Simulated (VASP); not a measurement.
Runs of VASP 6.6.1 on Ag. It takes space group P6_3/mmc (No. 194, hexagonal). The conventional cell has a = 3.528 Å, b = 3.528 Å, c = 11.524 Å, α = 90.00°, β = 90.00°, γ = 120.00°. Around Ag (site symmetry 3m) lie 4 Ag at 2.16 Å. Ag (site symmetry 3m) has 4 Ag at 2.16 Å as nearest neighbours. The cell was built by a generator and needn't be a form met in nature.

```csv
task,cell,k mesh,cutoff (eV),mesh quality,gap on the mesh (eV),pressure (GPa),largest force (eV/Å)
relaxation of cell and atoms,relaxed,6 × 6 × 2,600,not flagged,none,0.0,0.02
single point,"C2/m, 19.33 Å³/atom",4 × 4 × 4,520,coarse,none,96.4,48.03
single point,"Immm, 17.95 Å³/atom",4 × 4 × 4,520,not flagged,none,(a),-
single point,"P6_3/mmc, 18.76 Å³/atom",6 × 6 × 2,520,coarse,none,0.0,-
single point,"P6_3/mmc, 15.53 Å³/atom",6 × 6 × 2,520,not flagged,none,120.6,0.09
single point,"P6_3/mmc, 18.72 Å³/atom",15 × 15 × 2,520,not flagged,none,-0.1,-
```

Alike in all rows: level PBE; potentials or basis VASP PAW PBE potentials, release 64 (Ag); no spin polarisation; smearing gaussian 0.1 eV.

Task: Estimate the missing entries.

Result: (a) -0.2.

Caveats: some runs use coarse meshes; the pressure on the cell as given is tens of GPa (some runs); the volume moved by over 15 % at a fixed basis, so the end points are rough (some runs); forces of over 1 eV/Å show positions far from the minimum, so gaps and moduli don't describe the material at rest (some runs).

A k mesh can miss the band edges, and the runs leave out spin-orbit coupling on Ag.

A gap of «none» marks a metal or a gap under the smearing width.

Wall times with 8 atoms in the input: PBE single point (5 runs), 55 s to 3.2 min each; PBE cell relaxation, 43 min. They ran on one MPI rank of Intel Xeon 6975P-C (Granite Rapids). Launch command: `mpirun -np 1 vasp_std > vasp.out`. The times give a sense of scale, and aren't a controlled comparison. The hosts were shared, so the times are rough.
